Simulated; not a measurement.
Single point with r2SCAN, no spin polarisation. Cutoff 500 eV, PAW datasets, 5×4×5 Γ-centred k mesh, gaussian filling (width 0.0993 eV).

Computed maps in the lattice plane spanned by a (left to right, 7.21 Å, 22 points from zero) and b (bottom to top, 8.63 Å, 26 points from zero), 90° apart, at height 0.009 along c. The fields are smooth PAW ones with compensation charges, not the true ones near nuclei.

Valence density. Digits on a logarithmic scale: 0 up to 0.03 e/Å³, each further digit a factor of 1.6, 9 from 1.3 e/Å³ up:
```
2222222222111135543222
2222222222211269995212
1112223333221389998311
1112233333322389997311
1123444443322269995211
2245666544332234542111
3457998754332212222222
4579999965432211122333
4689999975432211123344
5689999975322111233444
5679999964321112234445
5568999753211123445555
5556666532111234666655
5445544321112357899865
5444332211223469999986
5443322112234579999996
4333221112334579999986
4322211122334568999975
2221112222334456899754
2111245432233445566543
1111599963223334444322
1112799994222333332222
2112799994112222222222
2222599962111222222222
2222245531111111112222
2222122211111112222222
```

ELF. Ten even steps from '0' (0.01) to '9' (0.76):
```
2222111233210002310012
2221113455310048873001
1111123454310076367001
0001123443210076377000
0012233443210038883000
1123333343221001310000
2334554333332100000232
3346777533333210024554
4357898633333210146654
4457997643321100135544
4446777643210001234444
3434565432100012334443
3344444321000123344444
3334432210001234565444
3334331000112335777644
4344421001333336799753
3344421013444435798753
3334310024544434777643
2121000002444433455543
0000013100233333333321
0000278840012233332110
1100674670011233221111
2100674670012233211122
3200278850012333211233
3210013200001221111343
2221000001100000000233
```

Task: The cell is NaSb₂Au. Which atoms lie within 0.2 Å of this plane, and where (fractions of a and b)?

Result: Au at (0.22, 0.63), Au at (0.78, 0.37), Na at (0.72, 0.87), Na at (0.28, 0.13). The whole cell:
```xyz
16
Lattice="7.2055 0.0000 0.0000 0.0000 8.6309 0.0000 -1.8205 0.0000 6.6869" Properties=species:S:1:pos:R:3 pbc="T T T"
Au    1.5521    5.4469    0.0582
Au    4.7431    1.1315    3.2853
Au    3.8328    3.1839    6.6287
Au    0.6418    7.4994    3.4016
Sb    2.5391    7.1757    1.6757
Sb    3.7561    2.8603    1.6677
Sb    2.8458    1.4552    5.0111
Sb    1.6288    5.7706    5.0192
Na    1.0931    3.1589    3.2632
Na    5.2021    7.4743    0.0802
Na    4.2918    5.4720    3.4237
Na    0.1828    1.1565    6.6066
Sb    6.6714    4.9748    1.4190
Sb   -0.3762    0.6594    1.9245
Sb   -1.2865    3.6560    5.2679
Sb    5.7611    7.9715    4.7624
```

Origin: a known structure type with other elements, at an estimated volume, so it need not be a known compound. Caveats: atoms or cell far from equilibrium.

The run behind this (16 atoms in its input) needed 5.6 min (wall time) on one thread (processor not recorded). The program was a development build.
